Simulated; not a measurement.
TmBi in the CsCl-type structure

Computed with an electronic-structure code (plane waves, PAW, 500 eV cutoff): r²SCAN, scalar-relativistic, collinear spin, Γ-centred 8×8×8 mesh, 0.05 eV Gaussian smearing; PAW files: the program's generated set soft_2.

```
Tm Bi
1.0
     3.90080    0.00000    0.00000
     0.00000    3.90080    0.00000
     0.00000    0.00000    3.90080
Tm Bi
1 1
Direct
  0.00000 0.00000 0.00000
  0.50000 0.50000 0.50000
```

This is a trial structure: such lanthanide and actinide compounds mostly take the rock-salt structure.

Magnetic state: ferromagnetic, site spin moments Tm 1.43 μB.

Path: Γ–X–M–Γ–R–X | R–M, with Γ = (0.000, 0.000, 0.000), X = (0.000, 0.500, 0.000), M = (0.500, 0.500, 0.000), R = (0.500, 0.500, 0.500) in reciprocal vectors of the calculation's cell.

Levels between -6 and 6 eV from the Fermi level at the path's named points:
| point | spin | below E_F (eV) | above E_F (eV) |
| --- | --- | --- | --- |
| Γ | up | -3.59 -2.72 -2.35 -2.35 -2.24 -2.24 -2.10 | 0.37 0.37 0.45 0.50 0.50 1.87 4.19 4.33 4.33 |
| Γ | down | -1.95 -1.95 -1.75 -0.93 -0.93 -0.37 | 0.39 0.39 0.58 0.58 0.58 0.85 1.95 4.53 4.53 4.57 |
| X | up | -5.33 -3.59 -2.69 -2.35 -2.32 -2.21 -2.18 -2.09 -0.33 -0.29 | 1.07 4.39 4.83 5.34 |
| X | down | -5.33 -1.96 -1.92 -1.75 -0.79 -0.74 -0.29 -0.29 0.00 | 0.64 1.10 4.65 4.91 5.39 |
| M | up | -3.62 -3.36 -3.34 -2.70 -2.30 -2.27 -2.20 -2.17 -2.04 -0.44 | 2.12 2.69 2.77 3.11 5.69 5.83 |
| M | down | -3.35 -3.33 -1.90 -1.87 -1.70 -0.79 -0.74 -0.40 -0.02 | 0.39 2.32 2.90 2.92 3.27 5.77 5.90 |
| R | up | -3.62 -3.60 -3.60 -3.56 -2.69 -2.31 -2.31 -2.20 -2.20 -2.06 | 3.12 3.15 3.15 5.53 5.98 5.98 |
| R | down | -3.61 -3.61 -3.61 -1.91 -1.91 -1.72 -0.78 -0.78 -0.02 | 0.69 3.20 3.21 3.21 5.67 |

By these bands, is it a metal or an insulator, and if it has a gap, where are the band edges on this path?

A metal: bands cross the Fermi level.

Formal charges Tm³⁺, Bi³⁻ leave Tm³⁺ with an open 4f¹² shell. Nothing in this functional splits the part-filled shell enough, so f states lie at the Fermi level. Apart from the f shell, rare-earth antimonides and bismuthides of this kind are mostly semimetals, since the Tm 5d band overlaps the anion's p band.

Cost: 96 s on 2 threads of Intel(R) Xeon(R) 6975P-C (Granite Rapids), with other jobs on the host, peak memory 1.9 GiB.

Without a U the open 4f shell is pinned at the Fermi level, an artefact: in the real crystal it splits into occupied and empty levels away from it, and its large orbital moment is missing here. For elements this heavy, spin–orbit coupling would shift levels and gaps; it isn't included here. The run wasn't fully tested for a lower electronic state. Site moments are of spin, integrated over atomic spheres. In Pr and Tm monopnictides the crystal field often leaves a singlet without magnetic order, which this picture can't give. The run holds 0.6 f electrons more on Tm than the trivalent ion has, so it is between trivalent and divalent here. In such compounds it is trivalent as a rule, so this state is likely an artefact, and the extra f charge swells the ion. No antiparallel order was tried.

The state of the open shells isn't shown to be the lowest, and forces and pressures are less sure for it.
